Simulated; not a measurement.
# Li2S (element-swapped structure): how the settings move a relaxation

Aim: see which settings change the result for Li2S (element-swapped structure), by how much, and at what cost.

Computed with an electronic-structure code (reference: DFT PBE, plane waves, PAW, scalar-relativistic, no spin polarisation, unless a step's input says otherwise).

### 1 Starting point

It takes space group Fm-3m (No. 225, cubic). The conventional cell has a = 5.741 Å, b = 5.741 Å, c = 5.741 Å, α = 90.00°, β = 90.00°, γ = 90.00°. Li (site symmetry -43m) has 4 S at 2.49 Å as nearest neighbours. Around S (site symmetry m-3m) lie 8 Li at 2.49 Å.

Structure file:

```
CELL_PARAMETERS angstrom
0.00000 2.87033 2.87033
2.87033 0.00000 2.87033
2.87033 2.87033 0.00000
ATOMIC_POSITIONS crystal
Li 0.25000 0.25000 0.25000
Li 0.75000 0.75000 0.75000
S 0.00000 0.00000 0.00000
```

### 2 Baseline

input.yaml reads:

```yaml
crystal:
  lattice:
    - [0.0, 2.87033, 2.87033]
    - [2.87033, 0.0, 2.87033]
    - [2.87033, 2.87033, 0.0]
  atoms:
    - { symbol: Li, position: [0.25, 0.25, 0.25] }
    - { symbol: Li, position: [0.75, 0.75, 0.75] }
    - { symbol: S, position: [0.0, 0.0, 0.0] }
  symmetry: { tolerance: 0.0003 }
kpoints:
  mp_grid: { grid: [5, 5, 5], shift: [0, 0, 0] }
magnetization:
  spin_polarized: false
scf:
  occupations: { method: methfessel_paxton, width: 0.0238 }
hamiltonian:
  pseudopotentials: { kind: paw }
  xc: pbe
basis:
  ecutwfc: 420
output:
  forces: true
  stress: true
  eigenvalues: true
relax:
  max_steps: 40
  cell: {}
```

On the command line:

```console
$ dft run input.yaml --threads 1 --pin off --max-ram 2560MiB --backend cpu --events-out ev --progress --plain --runs-dir out
```

### 3 Changing settings: chi_scale 0.1

input.yaml, as its differences from that of step 2:

```diff
@@ -16,2 +16,3 @@
   occupations: { method: methfessel_paxton, width: 0.0238 }
+  initial_density: { chi_scale: 0.1 }
 hamiltonian:
@@ -25,2 +26,6 @@
   eigenvalues: true
+  write_density: true
+  write_potential: true
+  elf: true
+  volumetric_format: npy
 relax:
```

### 4 Changed: ecutwfc 700 eV

input.yaml, as its differences from that of step 2:

```diff
@@ -20,3 +20,3 @@
 basis:
-  ecutwfc: 420
+  ecutwfc: "700 eV"
 output:
```

### 5 Changing settings: mixing.algorithm msr1, mixing.beta 0.05, mixing.ndim 4

input.yaml, as its differences from that of step 2:

```diff
@@ -16,2 +16,3 @@
   occupations: { method: methfessel_paxton, width: 0.0238 }
+  mixing: { algorithm: msr1, beta: 0.05, ndim: 4 }
 hamiltonian:
```

### 6 Changed: eigensolver.kind davidson, basis.precision f64

input.yaml, as its differences from that of step 2:

```diff
@@ -16,2 +16,3 @@
   occupations: { method: methfessel_paxton, width: 0.0238 }
+  eigensolver: { kind: davidson }
 hamiltonian:
@@ -21,2 +22,3 @@
   ecutwfc: 420
+  precision: f64
 output:
```

**Question.** What will these runs give? Wanted: for each run, ending; energy change; pressure; gap; force.

The runs gave:

| run | ending | energy change | pressure (GPa) | gap (eV) | force (eV/Å) | cycles | time |
| --- | --- | --- | --- | --- | --- | --- | --- |
| reference | converged | 0 | 0.0 | 3.68 | 0.00 | 18 | 2.2 s |
| 1: chi_scale 0.1 | converged | 0.0 meV/atom | 0.0 | 3.68 | 0.00 | 17 | 2.2 s |
| 2: ecutwfc 700 eV | converged | -0.2 meV/atom | 0.0 | 3.68 | 0.00 | 18 | 3.6 s |
| 3: mixing.algorithm msr1, mixing.beta 0.05, mixing.ndim 4 | converged | 0.0 meV/atom | 0.0 | 3.68 | 0.00 | 18 | 2.1 s |
| 4: eigensolver.kind davidson, basis.precision f64 | converged | 0.0 meV/atom | 0.0 | 3.68 | 0.00 | 16 | 2.2 s |

Times don't compare one to one where runs were asked for different outputs or read a saved state (see the inputs); cycles may leave out searches for a lower state.

**Reading.** Of the converged runs whose energies compare with the reference's, «ecutwfc 700 eV» moves the energy most (-0.2 meV/atom).

The gaps are Kohn-Sham values of a semilocal functional, not quasiparticle or optical gaps. Such gaps usually fall short of the measured ones.

Cost: 5 timed runs behind this (inputs of 3 atoms) took 2.1 to 3.6 s of wall time each (median 2.2 s), on one thread of Arm Neoverse V1. The hosts were shared, so the times are rough. The program was a development build.
